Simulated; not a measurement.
Level of theory: DFT PBE, scalar-relativistic, plane waves, PAW. Settings: cutoff 420 eV, Γ-centred meshes spaced at most about 0.3 Å⁻¹, and about 0.25 Å⁻¹ or finer for metals (2π included), Gaussian smearing. No spin polarisation.

All energies are static (0 K, no zero-point motion).

Two forms of Ir3Ru2 were relaxed alike.

A.

Space group R-3m:H (No. 166). a = 2.718 Å, b = 2.718 Å, c = 33.330 Å, α = 90.00°, β = 90.00°, γ = 120.00°
| atom | site | symmetry | x | y | z |
| --- | --- | --- | --- | --- | --- |
| Ru | 6c | 3m | 0.0000 | 0.0000 | 0.0999 |
| Ir | 6c | 3m | 0.0000 | 0.0000 | 0.2989 |
| Ir | 3b | -3m | 0.3333 | 0.6667 | 0.1667 |

B.

Space group P-6m2 (No. 187). a = 2.739 Å, b = 2.739 Å, c = 21.902 Å, α = 90.00°, β = 90.00°, γ = 120.00°
```json
{"atom": "Ru", "site": "2g", "symmetry": "3m.", "x": "0.0000", "y": "0.0000", "z": "0.8995"}
{"atom": "Ru", "site": "2h", "symmetry": "3m.", "x": "0.3333", "y": "0.6667", "z": "0.1963"}
{"atom": "Ir", "site": "2g", "symmetry": "3m.", "x": "0.0000", "y": "0.0000", "z": "0.2953"}
{"atom": "Ir", "site": "1b", "symmetry": "-6m2", "x": "0.0000", "y": "0.0000", "z": "0.5000"}
{"atom": "Ir", "site": "1c", "symmetry": "-6m2", "x": "0.3333", "y": "0.6667", "z": "0.0000"}
{"atom": "Ir", "site": "2h", "symmetry": "3m.", "x": "0.3333", "y": "0.6667", "z": "0.3980"}
```

**Question.** Which would you expect to be lower, and how large is the difference?

**Answer.** A is lower, by 21 meV/atom. A has Ru and Ir ordered on fcc sites, space group R-3m (No. 166), 14.2 Å³/atom and no gap on its mesh; B has Ru and Ir ordered on hcp sites, space group P-6m2 (No. 187), 14.2 Å³/atom and no gap. Counting all near atoms (those within 1.25 times the shortest distance at each site), A and B both have Ru 12, Ir 12. Both come from invented guesses. Shaken at random and relaxed again, B came back.

The k mesh leaves some 4 meV/atom of noise in the energy of each metallic cell. These runs have no spin–orbit coupling, which can matter for Ir. Cells without such a test can be saddle points.
